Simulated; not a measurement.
**SnGe$_{3}$O$_{8}$ (Cmmm) at 3 levels of theory**

One geometry, relaxed with PBE; plane waves with PAW potentials, scalar-relativistic. No spin polarisation. Gaps are the least over mesh and band path; pressure is positive in compression.

Space group Cmmm (No. 65). a = 6.419 Å, b = 6.512 Å, c = 5.993 Å, α = 90.00°, β = 90.00°, γ = 90.00°
| atom | site | symmetry | x | y | z |
| --- | --- | --- | --- | --- | --- |
| Sn | 2a | mmm | 0.0000 | 0.0000 | 0.0000 |
| Ge | 4l | mm2 | 0.5000 | 0.0000 | 0.2567 |
| Ge | 2d | mmm | 0.0000 | 0.0000 | 0.5000 |
| O | 8o | .m. | 0.1991 | 0.0000 | 0.2660 |
| O | 4i | m2m | 0.5000 | 0.8187 | 0.0000 |
| O | 4j | m2m | 0.5000 | 0.8066 | 0.5000 |

| level | cutoff (eV) | k mesh | gap (eV) | pressure (GPa) |
| --- | --- | --- | --- | --- |
| PBE | 420 | 6×6×6 | 0.88 | 0.0 |

What comes out on the same cell with r2SCAN, LDA?

```
 level  cutoff (eV)  k mesh  gap (eV)  pressure (GPa)
r2SCAN          500   6×6×6      1.53            -9.8
   LDA          420   6×6×6      0.76           -12.8
```

It was reached by relaxing an invented guess, and it needn't be the stable form of this composition.

Wall times with 12 atoms in the input, where recorded: LDA single point, 3.4 min; PBE single point, 4.4 min; PBE cell relaxation, 4.7 min; r2SCAN single point, 5.7 min. They ran on one thread of Intel Xeon at 2.5 GHz (Skylake/Cascade Lake). The times give a sense of scale, and aren't a controlled comparison. The hosts were shared with other jobs. The program was a development build.
